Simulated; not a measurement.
Fluorite MgCl2, relaxed with r2SCAN, was run under altered settings. All numbers are computed, without spin polarisation but where a row says otherwise.

```
CELL_PARAMETERS angstrom
0.00000 3.16640 3.16640
3.16640 0.00000 3.16640
3.16640 3.16640 0.00000
ATOMIC_POSITIONS crystal
Mg 0.00000 0.00000 0.00000
Cl 0.25000 0.25000 0.25000
Cl 0.75000 0.75000 0.75000
```

The base run's other keys:
```yaml
kpoints:
  mp_grid: { grid: [4, 4, 4] }
hamiltonian:
  xc: hse06
scf:
  occupations: { method: fixed }
  n_extra_bands: 4
```

It takes 10 iterations with 1243 plane waves at 420 eV and 8 k points, and leaves a mean stress of -0.16 GPa. The gap over this mesh is 4.594 eV. It ran on 4 threads of Arm Neoverse N1 (shared host).

Outcomes, with energy and stress as changes against the base:
```tsv
setting	outcome	ΔF (meV/atom)	Δ mean stress (GPa)	gap on the mesh (eV)	iterations	wall time
PBE hybrid, exx coeff 0.75, omega 0.5 1/Å	converged	–	-1.3	5.457	15	8.8 s
PBE hybrid, exx coeff 1.0, omega 0.2078 1/Å	converged	–	-2.7	8.739	15	9 s
PBE hybrid, exx coeff 0.35, omega 0.3 1/Å	converged	–	-0.3	4.799	11	7.8 s
hamiltonian.xc: r2scan50 (cutoff then 500 eV)	converged	–	-1.0	7.534	18	14 s
hamiltonian.dispersion: d3bj	converged	-261	-2.1	4.594	10	7.3 s
```
A dash marks a value that wasn't obtained or can't be compared. Stress is positive in compression. The base took 7.3 s.

- PBE hybrid, exx coeff 0.75, omega 0.5 1/Å. That is 75 % exact exchange, screened with ω = 0.5 1/Å, against HSE06's 25 % screened at 0.208 1/Å. The mean stress moves by -1.3 GPa and the gap on the mesh by +0.863 eV (to 5.457). Totals of different functionals aren't comparable.
- PBE hybrid, exx coeff 1.0, omega 0.2078 1/Å. That is 100 % exact exchange, screened with ω = 0.2078 1/Å, against HSE06's 25 % screened at 0.208 1/Å. The mean stress moves by -2.7 GPa and the gap on the mesh by +4.145 eV (to 8.739). Totals of different functionals aren't comparable.
- hamiltonian.xc: r2scan50. The cutoff follows the functional, from 420 to 500 eV. The mean stress moves by -1.0 GPa and the gap on the mesh by +2.940 eV (to 7.534). It's another functional on the same cell, so totals aren't comparable.
- hamiltonian.dispersion: d3bj. The free energy moves by -261 meV an atom, the mean stress by -2.1 GPa and the gap on the mesh by 0.000 eV (to 4.594). A pairwise correction adds to energy, forces and stress and leaves the bands alone.

The program warns that its thresholds are loose for a hybrid's stress.

The meshes of the hybrids are coarse, so their gaps aren't converged to the digits shown.
